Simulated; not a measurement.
# HgF2: the band gap up the ladder of functionals

The task here is to estimate one member of a computed series from the others.

The runs shown are made with an electronic-structure code. PAW datasets, plane waves. The values are computed, spin-unpolarised, and not measurements.

### The structure to begin with

The cell was relaxed beforehand with r2SCAN.

It is cubic, Fm-3m (No. 225); conventional cell a = 5.547 Å, 14.22 Å³ an atom. Near Hg stand 8 F at 2.40 Å; near F stand 4 Hg at 2.40 Å.

Structure file:

```
Hg F
1.0
     0.00000    2.77334    2.77334
     2.77334    0.00000    2.77334
     2.77334    2.77334    0.00000
Hg F
1 2
Direct
  0.00000 0.00000 0.00000
  0.25000 0.25000 0.25000
  0.75000 0.75000 0.75000
```

Set-up of the first run:

Contents of input.yaml:

```yaml
crystal:
  lattice:
    - [0.0, 2.773344679, 2.773344679]
    - [2.773344679, 0.0, 2.773344679]
    - [2.773344679, 2.773344679, 0.0]
  atoms:
    - { symbol: Hg, position: [0.0, 0.0, 0.0] }
    - { symbol: F, position: [0.25, 0.25, 0.25] }
    - { symbol: F, position: [0.75, 0.75, 0.75] }
kpoints:
  mp_grid: { grid: [8, 8, 8] }
  band_path:
    path:
      - [[0.0, 0.0, 0.0], [0.5, -9.186330266613e-36, 0.5], [0.625, 0.25, 0.625]]
      - [[0.375, 0.375, 0.75], [0.0, 0.0, 0.0], [0.5, 0.5, 0.5], [0.5, 0.25, 0.75], [0.5, -9.186330266613e-36, 0.5]]
    npoints: 10
hamiltonian:
  xc: pbe
scf:
  occupations: { method: fermi_dirac, width: 0.02 }
  n_extra_bands: 4
output:
  forces: true
  stress: true
  eigenvalues: true
  write_density: true
  write_potential: true
  elf: true
  volumetric_format: npy
```

On the command line:

```bash
$ dft run input.yaml --threads 2 --pin off --max-ram 2211MiB --backend cpu --events-out ev --progress --plain --runs-dir out
```

Steps of the session up to this table: Band structure with PBE; r2SCAN at the same geometry; HSE06; PBE+SOC at the same geometry; Single point with PBE0; LDA; Single point with DDH-PBE0; HSE06+SOC; Hartree-Fock at the same geometry; LC-ωPBE at the same geometry.

One of the session's tables, all rows but one given; the rest of the session is left out.

```
       level  gap (eV)
         PBE      0.94
      r2SCAN      1.50
       HSE06         ?
     PBE+SOC      0.53
        PBE0      3.64
         LDA      0.70
    DDH-PBE0      3.76
   HSE06+SOC      2.48
Hartree-Fock     12.76
     LC-ωPBE      8.42
```

Q: Estimate the row for HSE06 from the others.

As computed: gap (eV): 2.90. In the column «gap (eV)» it lies between HSE06+SOC (2.48) and PBE0 (3.64).

Meshes: PBE 8×8×8, r2SCAN 8×8×8, HSE06 6×6×6, PBE+SOC 8×8×8, PBE0 6×6×6, LDA 8×8×8, DDH-PBE0 6×6×6, HSE06+SOC 4×4×4, Hartree-Fock 6×6×6, LC-ωPBE 6×6×6.

What this shows: PBE+SOC gives the least gap, 0.53 eV, and Hartree-Fock the largest, 12.76 eV. PBE reaches 32 % of the HSE06 value, and r2SCAN 52 %. PBE0 lies 0.74 eV above HSE06, which differs from it by screening the long-range exchange.

Caveats from the session: Warnings in the runs' records: stress exchange threshold loose, stress scf threshold loose.

Cost: 10 timed runs behind this (inputs of 3 atoms) needed 1.8 s to 2 min of wall time each (median 65 s), on 2 threads of Arm Neoverse N1. Of these: LDA single point, 1.8 s; PBE band structure, 2.5 s; r2SCAN single point, 4 s; LC-wPBE single point, 41 s; PBE0 single point, 89 s; HSE06 single point, 90 s. The times give a sense of scale, and aren't a controlled comparison. The hosts were shared, so the times are rough. The program was a development build.
